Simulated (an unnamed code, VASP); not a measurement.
## One calculation of MoS2, two programs

```
S Mo
1.0
     3.23412    0.00000    0.00000
    -1.61706    2.80083    0.00000
     0.00000    0.00000   25.92000
S Mo
2 1
Direct
  0.66667 0.33333 0.29844
  0.66667 0.33333 0.41696
  0.33333 0.66667 0.35773
```

Alike in both runs: task single point; functional PBEsol; k mesh 12 × 12 × 1; occupations gaussian, width 0.04 eV; no spin polarisation.

|  | VASP | unnamed code |
| --- | --- | --- |
| version | VASP 6.6.1 | unnamed code |
| potentials or method | VASP PAW PBE potentials, release 64 (S, Mo_sv) | scalar-relativistic, plane waves, PAW |
| plane-wave cutoff (eV) | 520 | 420 |
| valence electrons in the cell | 26 | 26 |

VASP gave:

```
gap on the k mesh at the Fermi level (eV) : 1.24
least direct gap on the mesh (eV)         : 1.50
rms of the force components (eV/Å)        : 0.076
```

Question: What did the unnamed code give for the same quantities?

Answer: gap on the k mesh at the Fermi level (eV): 1.23; least direct gap on the mesh (eV): 1.49; rms of the force components (eV/Å): 0.077.

The functional is the same, so the differences come from potentials, cutoffs and numerics. The unnamed code warned: «pseudo_functional_mismatch».

Caveats: the PAW data sets were made with another functional, which shifts forces and pressure a little (VASP). As with any semilocal functional, this PBEsol gap is likely too small.

Time and hardware:

|  | VASP | unnamed code |
| --- | --- | --- |
| wall time | not given | 9.2 s |
| run on | 1 core | 2 threads |
| processor | Intel Xeon Platinum 8375C (Ice Lake) | Intel Xeon Platinum 8259CL (Skylake/Cascade Lake) |
| launch command | `mpirun -np 1 vasp_std > vasp.out` | `dft run input.yaml --threads 2 --pin off --max-ram 5120MiB --backend cpu --events-out ev --progress --plain --runs-dir out` |

Each time is that of a single run on a host shared with other jobs, which can slow it. A run may also have computed things that aren't shown. The unnamed code was a development build.
